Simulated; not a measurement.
Structures of NiO₃: which is lowest?

Plane-wave DFT with scalar-relativistic PAW potentials, cutoff 500 eV, Γ-centred meshes chosen by cell and gap, Gaussian smearing with energies taken to zero width. Every cell was relaxed (cell and atoms) in a run of its own, within the symmetry of its start. Functional: r2SCAN.

Relaxed structures (starts from databases or built by putting these elements on another compound's sites):
A. P6/mmm, 4 atoms in the computed cell, a = 3.547 Å, c = 3.546 Å; sites (symmetry × multiplicity) Ni 6/mmm × 1, O -6m2 × 2 + 6/mmm × 1; start: built
B. Fm-3m, 4 atoms in the computed cell, a = 5.195 Å; sites (symmetry × multiplicity) Ni m-3m × 4, O -43m × 8 + m-3m × 4; start: built

**Question.** Rank them by energy. Could pressure change the order?

**Answer.**
| structure | group | E − E(lowest) (meV/atom) | V (Å³/atom) | gap on mesh (eV) |
| --- | --- | --- | --- | --- |
| A | P6/mmm | 0.0 | 9.66 | 0.00 |
| B | Fm-3m | 410 | 8.76 | 0.00 |

A is lowest, 410 meV/atom under B. B is denser by 0.90 Å³/atom, so pressure favours it: ΔE/ΔV, with ΔE in eV and 1 eV/Å³ = 160.2 GPa, gives about 73 GPa for equal enthalpy if both cells were rigid; at such pressures compression changes ΔV much, so this is a scale only. Other structures may lie lower than all of these, and vibrations aren't counted.

The state reached may not be the lowest one. Moments started parallel, and an antiferromagnetic order may lie lower. Magnetic cells started from one order each; another order can shift an energy by tens of meV per atom.

Of two timed runs behind this (r2SCAN cell relaxation; inputs of 4 atoms), the shorter took 95 s of wall time and the longer 3.6 min, on one thread of Intel Xeon 6975P-C (Granite Rapids). Launch command: `dft run input.yaml --threads 1 --pin off --max-ram 2560MiB --backend cpu --events-out ev --progress --plain --runs-dir out`. The hosts were shared with other jobs. The program was a development build.
